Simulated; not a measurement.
This ScGaSe structure is the end of a relaxation. The cell was found from a structure generator's guess, not taken from experiment.

Level of theory: DFT PBE, scalar-relativistic, plane waves, PAW. Cutoff 420 eV, Γ-centred mesh, Gaussian smearing, no spin polarisation.

```
CELL_PARAMETERS angstrom
4.10614 0.00000 0.00000
0.00000 4.10614 0.00000
0.00000 0.00000 4.99817
ATOMIC_POSITIONS crystal
Sc 0.50000 0.50000 0.00000
Ga 0.00000 0.00000 0.00000
Se 0.50000 0.50000 0.50000
```

The zero of energy is the elements' standard structures at the same level; no fitted shifts are applied.

Task: What space group does it have?

Result: P4/mmm (No. 123). Conventional cell: a = 4.106 Å, c = 4.998 Å. Sc is surrounded by 2 Se at 2.50 Å and 4 Ga at 2.90 Å; Ga is surrounded by 4 Sc at 2.90 Å; around Se lie 2 Sc at 2.50 Å.

Task: How far does it lie from the elements in energy?

Result: −0.38 eV/atom.

Task: Is it a metal?

Result: Yes, bands cross the Fermi level on the 12×12×10 mesh.

The last run used a 12×12×10 mesh (in the run's order of axes) for its 3-atom cell and Gaussian smearing of 0.10 eV. The reference form of Se is held partly by dispersion forces, which this level lacks. Symmetry constrained the relaxation, so the result can be a saddle point. Another cell of ScGaSe relaxed alike, in P6_3/mmc, lies 0.35 eV/atom lower, so this cell isn't the stable form at this level.

Wall-clock times, where recorded: PBE single point (2 runs, 3 atoms), 8 to 19 s each; PBE cell relaxation (3 runs, 3 to 6 atoms), 1.8 to 5.2 min each. They ran on one thread of Intel Xeon at 2.5 GHz (Skylake/Cascade Lake). This isn't a like-for-like benchmark. The hosts were shared, so the times are rough. The program was a development build.
